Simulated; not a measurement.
Clean, relaxed (001) surface of LaC₂, space group I4/mmm (No. 139) (top face towards +c; held atoms: 1, 2, 3, 4):

```
CELL_PARAMETERS angstrom
3.89055 0.00000 0.00000
0.00000 3.89055 0.00000
0.00000 0.00000 24.82465
ATOMIC_POSITIONS crystal
C 0.00000 0.00000 0.34240
La 0.50000 0.50000 0.36847
C 0.00000 0.00000 0.39453
C 0.50000 0.50000 0.47394
La 0.00000 0.00000 0.49924
C 0.50000 0.50000 0.52635
C 0.00000 0.00000 0.60411
La 0.50000 0.50000 0.62695
C 0.00000 0.00000 0.65597
```

Theory: DFT PBEsol, scalar-relativistic, plane waves, PAW. Cutoff 420 eV; k points 8×8×1 on the computed 9-atom cell (Γ-centred); Gaussian smearing, width 0.10 eV; no spin polarisation. A dipole correction removes the field between periodic images along c.

O (atom) is adsorbed on the top face, one adsorbate per 15.1 Å², and relaxed from 3 starting sites (fractions of a and b). E_ads counts from the clean slab and the free adsorbate (spin-polarised where it has unpaired electrons); negative means bound. Heights count from the highest slab atom after relaxation. Δφ is the top face's. Δp counts per cell along +c. Bonded neighbours lie within 1.25 times the sum of covalent radii. With the adsorbate the cell is lengthened along c to keep the vacuum.

| start | ends at | E_ads (eV) | height (Å) | shortest contact | Δφ (eV) | Δp (e·Å) |
| --- | --- | --- | --- | --- | --- | --- |
| top (C) at (0.00, 0.00) | (0.00, 0.00), 1 bonded neighbour | -6.50 | 1.21 | O–C 1.21 Å | +0.64 | -0.065 |
| hollow (C-C) at (0.00, 0.50) | (0.00, 0.50), 2 bonded neighbours | -4.54 | 0.77 | O–C 2.09 Å | +1.81 | -0.151 |
| bridge (La-C) at (0.75, 0.25) | (0.77, 0.23), 2 bonded neighbours, largest slab move 0.6 Å | -6.60 | 1.02 | O–C 1.23 Å | +0.08 | -0.022 |

The lowest end comes from the bridge (La-C) at (0.75, 0.25) start.

Each end is the local minimum or symmetric point that its start leads to. On a slab this thin, differences under about 0.1 eV aren't settled.

The slab is thin: the adsorbate also shifts the bottom face's work function by over 0.1 eV.

Spin-orbit coupling is left out, which matters for the bands of heavy elements. Spin polarisation was left out, and a magnetic state may lie lower.

Half the bond energy of O2 is 3.39 eV at this level, so against ½ O2 the lowest end of the 3 starts lies at -6.60 + 3.39 = -3.21 eV: splitting O2 onto such sites is downhill at this coverage (electronic energies alone, barriers aside). Semilocal functionals overbind O2, which shifts this number upward.

Oxygen binds most strongly where it forms a short bond to surface carbon. The O–C contacts of 1.21 and 1.23 Å at the top and bridge ends are typical of a carbonyl-like multiple bond, which suggests that the outer carbon of an upright C₂ unit is converted into a CCO-like group. The bridge end probably adds a La–O contact by tilting this group, but the gain is too small to establish a preference over the upright form.

At the hollow end, the 2.09 Å O–C distance is too long for a normal covalent bond, so the two bonded neighbours are probably La. Oxygen there is more oxide-like, and the accumulation of negative charge outside the surface explains the largest work-function rise, +1.81 eV. Covalent C–O bonding leaves less charge on oxygen, and tilting probably reduces the surface-normal dipole further. Although La is strongly oxophilic, carbon is thus the preferred point of attack among these ends. Whether oxidation continues by C–C cleavage and CO release remains open.

Wall time of the runs, where recorded: PBEsol cell relaxation (3 atoms), 17 s; PBEsol relaxation (4 runs, 9 to 10 atoms), 39 s to 3 min each. They ran on 4 threads of Arm Neoverse V1. Launch command: `dft run input.yaml --threads 4 --pin off --max-ram 10240MiB --backend cpu --events-out ev --progress --plain --runs-dir out`. Each time covers all that its run computed. The hosts were shared with other jobs. The program was a development build.
